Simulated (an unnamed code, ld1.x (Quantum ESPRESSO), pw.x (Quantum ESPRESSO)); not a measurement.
From atom to crystal: TM potential for scandium (Sc)

ld1.x (Quantum ESPRESSO) 7.5 input, shortened:

```
&input
   title='Sc', zed=21., rel=1, dft='PBE', iswitch=3,
   config='[Ar] 3d1 4s2 4p0'
 /
 &inputp
   pseudotype=2, tm=.true., lloc=0,
   nlcc=.true., rcore=2.00
 /
3
4P  2  1   0.00   0.00  2.80  2.80  0.0
3D  3  2   1.00   0.00  2.60  2.60  0.0
4S  1  0   2.00   0.00  2.80  2.80  0.0
 &test
   configts(1)='3d1 4s2 4p0'
 /
```

Atomic tests: cutoffs needed: 30 Ry and 40 Ry (the cutoffs (Ry, on a coarse ladder) from which the occupation-weighted sum of valence levels, in a spherical-Bessel basis at the reference potential, stays within 10 and 1 mRy of its value at 400 Ry); ghost test: no extra level below or beside the all-electron valence levels (p, d, s, f tested) (spherical-Bessel basis up to 400 Ry, 20 bohr box); configuration tests: 1 of 7 tests not solved or not reliable.

Crystal test: bcc Sc in pw.x 7.5, no spin, 13³ k-points, Fermi–Dirac smearing 0.01 Ry, cutoffs 50/200 Ry. The reference is all-electron LAPW (unnamed code) with the same functional, mesh and smearing; V0 and B0 come from Birch–Murnaghan fits to the pressures at five volumes. Errors are pseudo minus all-electron; Δ is the rms difference of the E(V) curves that follow from these fits, minima aligned, over ±6 % about the mean V0. Mesh and smearing are coarse, so the numbers serve the comparison and aren't converged zero-temperature values; the lattice is a test structure that the element need not adopt.

| V (Å³/atom) | P all-electron (GPa) | P pseudo (GPa) |
| --- | --- | --- |
| 23.762 | 2.92 | 6.09 |
| 24.388 | 1.38 | 4.26 |
| 25.013 | 0.01 | 2.61 |
| 25.638 | -1.23 | 1.13 |
| 26.264 | -2.35 | -0.20 |

All-electron: a0 = 3.685 Å (V0 = 25.02 Å³/atom), B0 = 52.2 GPa.

Pseudopotential: mean pressure error (GPa): +2.63; a0 (Å): 3.740; a0 error (%): +1.51; B0 error (%): +2.6; Δ (meV/atom): 13.4. This is a poor potential for the solid. Atomic configuration tests: 1 of 7 tests not solved or not reliable.

Task: At the middle volume, how do free energy and pressure move when the wave cutoff is lowered (ecutrho kept at four times it)?

Result:

```
cutoff (Ry)  shift of F (meV/atom)  shift of P (GPa)
         22                +1013.3            -21.05
         30                  +93.5             -3.87
         40                   +1.6             -0.12
```

The run at the middle volume (84 k-points, 7 iterations) took about 8.1 s on one core of a shared host (Neoverse-V1, 32 threads, 247 GiB, load 10).
